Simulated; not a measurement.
Trial structure of Be₂Se₃, not yet relaxed:

Space group R-3m:H (No. 166). a = 7.266 Å, b = 7.266 Å, c = 8.683 Å, α = 90.00°, β = 90.00°, γ = 120.00°
| atom | site | symmetry | x | y | z |
| --- | --- | --- | --- | --- | --- |
| Be | 6c | 3m | 0.0000 | 0.0000 | 0.8188 |
| Se | 9d | .2/m | 0.8333 | 0.1667 | 0.1667 |

Level of theory: DFT PBE, scalar-relativistic, plane waves, PAW. Cutoff 420 eV; k points 3×3×3 on the computed 5-atom cell (Γ-centred); Gaussian smearing, width 0.10 eV; no spin polarisation.

Energies over the elements count from the elements' standard structures at the same level, with no fitted energy shifts.

Question: What does a single point on this coarse mesh give?

Answer: The pressure is -0.5 GPa (the mean over three directions, positive in compression), the largest force is 0.07 eV/Å, and the energy is +0.12 eV/atom against the elements. The shortest distance is 2.10 Å.

Question: How much does it gain on relaxing, and where does it end?

Answer: Relaxing gains under 0.1 eV/atom (the start's value is from the coarse mesh, so the gain is rough) in 9 ionic steps and ends at +0.11 eV/atom on the finer mesh. The symmetry stays R-3m (No. 166). The volume per atom shrinks by 9.0 %, from 26.5 to 24.1 Å³. The shortest distance goes from 2.10 Å (Be–Se) to 2.12 Å (Be–Se). The ratio c/a of the conventional cell changes by a factor of 0.89. Conventional cell: a = 7.327 Å, c = 7.770 Å. Be has 3 Se at 2.12 Å; Se is surrounded by 2 Be at 2.12 Å.

The last run used a 12×12×12 mesh for its 5-atom cell and Gaussian smearing of 0.10 eV. Weakly bound directions are ill-defined at this level, which has no dispersion term. The cell is a metal run without spin; a magnetic state may lie lower. The reference form of Se is held partly by dispersion forces, which this level lacks. The relaxation can't lower the symmetry of the start. Symmetry constrained the relaxation, so the result can be a saddle point. Another cell of Be2Se3 relaxed alike, in P-62m, lies 0.39 eV/atom lower, so this cell isn't the stable form at this level.

Wall-clock times with 5 atoms in the input, where recorded: PBE single point, 5.7 s; PBE cell relaxation (3 runs), 98 s to 2.4 min each. They ran on one thread of AMD EPYC (Zen 3). Launch command: `dft run input.yaml --threads 1 --pin off --max-ram 2560MiB --backend cpu --events-out ev --progress --plain --runs-dir out`. The times give a sense of scale, and aren't a controlled comparison. The hosts were shared with other jobs. The program was a development build.
